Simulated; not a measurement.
## What a trial cell of MoPd2 relaxes into

These are results of DFT PBE, scalar-relativistic, plane waves, PAW, not measurements. Cutoff 420 eV, Γ-centred k mesh, Gaussian smearing, no spin polarisation in the final step.

MoPd2 was placed on the cubic Laves (C15) structure type (Fd-3m, No. 227), with Mo in place of Mg, Pd in place of Cu, at a guessed volume.

```yaml
crystal:
  lattice:
    - [0.00000, 3.55190, 3.55190]
    - [3.55190, 0.00000, 3.55190]
    - [3.55190, 3.55190, 0.00000]
  atoms:
    - { symbol: Mo, position: [0.00000, 0.00000, 0.00000] }
    - { symbol: Mo, position: [0.25000, 0.25000, 0.25000] }
    - { symbol: Pd, position: [0.62500, 0.62500, 0.62500] }
    - { symbol: Pd, position: [0.12500, 0.62500, 0.62500] }
    - { symbol: Pd, position: [0.62500, 0.62500, 0.12500] }
    - { symbol: Pd, position: [0.62500, 0.12500, 0.62500] }
```

Cell and atoms relax at zero pressure; the relaxation can't lower the symmetry of the start. After a coarse first stage the cell is made exact in the group found at 0.06 Å.

The zero of energy is the elements' standard structures at the same level; no fitted shifts are applied.

(1) Describe the relaxed structure.

(2) What are its volume, energy, density and gap?

Answers

(1) It keeps Fd-3m (No. 227). The result has the cubic Laves (C15) structure. Conventional cell: a = 7.230 Å. Mo has 12 Pd at 3.00 Å and 4 Mo at 3.13 Å; around Pd lie 6 Pd at 2.56 Å and 6 Mo at 3.00 Å.

```xyz
6
Lattice="0.0000 3.6152 3.6152 3.6152 0.0000 3.6152 3.6152 3.6152 0.0000" Properties=species:S:1:pos:R:3 pbc="T T T"
Mo    0.0000    0.0000    0.0000
Mo    1.8076    1.8076    1.8076
Pd    4.5190    4.5190    4.5190
Pd    4.5190    2.7114    2.7114
Pd    2.7114    2.7114    4.5190
Pd    2.7114    4.5190    2.7114
```

(2) The volume per atom is 15.75 Å³, the density is 10.85 g/cm³ and the energy over the elements is 0.36 eV/atom. The gap on the 10×10×10 mesh is 0 eV (a metal).

The final run used a 10×10×10 mesh on its 6-atom cell and 0.10 eV smearing. The k mesh leaves about 4 meV/atom of noise in metals. A structure relaxed within its symmetry needn't be a true minimum. The steps took roughly 70 core-seconds in all.

Cost: 3 runs of about 1.2 core-minutes in all, on Arm Neoverse V1 (shared hosts).